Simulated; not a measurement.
Theory: DFT PBE, scalar-relativistic, plane waves, PAW. All cells share a 420 eV cutoff and Γ-centred k meshes spaced about 0.3 Å⁻¹ or finer (0.25 for metals, 2π included). No spin polarisation.

Temperature and zero-point effects are left out.

Two relaxed structures of Al5Ga:

A.

```cif
data_structure
_symmetry_space_group_name_H-M 'P-62m'
_symmetry_Int_Tables_number 189
_cell_length_a 4.9407
_cell_length_b 4.9407
_cell_length_c 4.8119
_cell_angle_alpha 90.000
_cell_angle_beta 90.000
_cell_angle_gamma 120.000
_cell_volume 101.72
loop_
_atom_site_label
_atom_site_type_symbol
_atom_site_symmetry_multiplicity
_atom_site_Wyckoff_symbol
_atom_site_fract_x
_atom_site_fract_y
_atom_site_fract_z
_atom_site_occupancy
Al1 Al 3 g 0.00000 0.33629 0.50000 1
Al2 Al 2 c 0.33333 0.66667 0.00000 1
Ga1 Ga 1 a 0.00000 0.00000 0.00000 1
```

B.

```cif
data_structure
_symmetry_space_group_name_H-M 'P4/mmm'
_symmetry_Int_Tables_number 123
_cell_length_a 2.8418
_cell_length_b 2.8418
_cell_length_c 12.4755
_cell_angle_alpha 90.000
_cell_angle_beta 90.000
_cell_angle_gamma 90.000
_cell_volume 100.75
loop_
_atom_site_label
_atom_site_type_symbol
_atom_site_symmetry_multiplicity
_atom_site_Wyckoff_symbol
_atom_site_fract_x
_atom_site_fract_y
_atom_site_fract_z
_atom_site_occupancy
Al1 Al 2 h 0.50000 0.50000 0.16959 1
Al2 Al 2 g 0.00000 0.00000 0.33425 1
Al3 Al 1 d 0.50000 0.50000 0.50000 1
Ga1 Ga 1 a 0.00000 0.00000 0.00000 1
```

Task: Which is lower in energy, and by how much?

Result: B is lower, by 32 meV/atom. A has Al and Ga ordered on hcp sites, space group P-62m (No. 189), 17.0 Å³/atom and no gap on its mesh; B has Al and Ga ordered on fcc sites, space group P4/mmm (No. 123), 16.8 Å³/atom and no gap. In A, Al on a site of symmetry m2m has 10 Al at 2.84–2.91 Å and 2 Ga at 2.92 Å; Al on a site of symmetry -6 is surrounded by 3 Ga at 2.85 Å and 9 Al at 2.85–2.91 Å; Ga has 12 Al at 2.85–2.92 Å. In B, Al on a site of symmetry 4mm has 8 Al at 2.84–2.87 Å and 4 Ga at 2.92 Å; around Al on a second site of symmetry 4mm lie 12 Al at 2.84–2.88 Å; Ga has 4 Ga at 2.84 Å and 8 Al at 2.92 Å; 1 more site not described. Both come from trial cells of a structure search.

With atoms moved at random, B ended within 5 meV/atom of its own energy, in a cell of lower symmetry. Other cells relaxed within their symmetry can be saddle points.

Time and hardware: of two of the runs behind this (PBE cell relaxation; inputs of 6 atoms), the shorter needed 52 s of wall time and the longer 2.8 min, on one thread of Arm Neoverse V2. Launch command: `dft run input.yaml --threads 1 --pin off --max-ram 2560MiB --backend cpu --events-out ev --progress --plain --runs-dir out`. The hosts were shared, and the program was a development build.
